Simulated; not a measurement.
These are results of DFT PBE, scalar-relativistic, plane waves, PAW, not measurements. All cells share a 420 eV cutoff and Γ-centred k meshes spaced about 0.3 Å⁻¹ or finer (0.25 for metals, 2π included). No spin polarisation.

This relaxed Mg₂O cell comes from a structure search over trial cells.

```
CELL_PARAMETERS angstrom
3.07735 0.00000 0.00000
-1.53868 2.66507 0.00000
0.00000 0.00000 10.10258
ATOMIC_POSITIONS crystal
Mg 0.00000 0.00000 0.00000
Mg 0.33333 0.66667 0.75590
Mg 0.66667 0.33333 0.24410
Mg 0.00000 0.00000 0.50000
O 0.33333 0.66667 0.12050
O 0.66667 0.33333 0.87950
```

Task: Does it survive phonon and random-displacement tests?

Result: As far as tested, yes. The phonons on a 3×3×1 q mesh of the computed 6-atom cell show no imaginary mode. (Phonon run: 12×12×4 k mesh, Gaussian smearing of 0.10 eV.) After random moves of the atoms it relaxes back. The optical modes at Γ run from 95 to 527 cm⁻¹. Mg on a site of symmetry -3m has 6 O at 2.15 Å and 12 Mg at 3.04–3.08 Å; Mg on a site of symmetry 3m has 3 O at 2.17 Å and 12 Mg at 3.04–3.14 Å; around Mg on a second site of symmetry -3m lie 12 Mg at 3.08–3.14 Å; O is surrounded by 6 Mg at 2.15–2.17 Å. The phonon run warned that its eigensolver hadn't fully converged.

Phonons of metals hang on the k mesh and the smearing.

Wall times, where recorded: PBE cell relaxation (6 atoms), 88 s on one thread; PBE phonon run, 14 min on 3 threads. They ran on Intel Xeon at 2.5 GHz (Skylake/Cascade Lake). Each time covers all that its run computed. The hosts were shared with other jobs. The program was a development build.
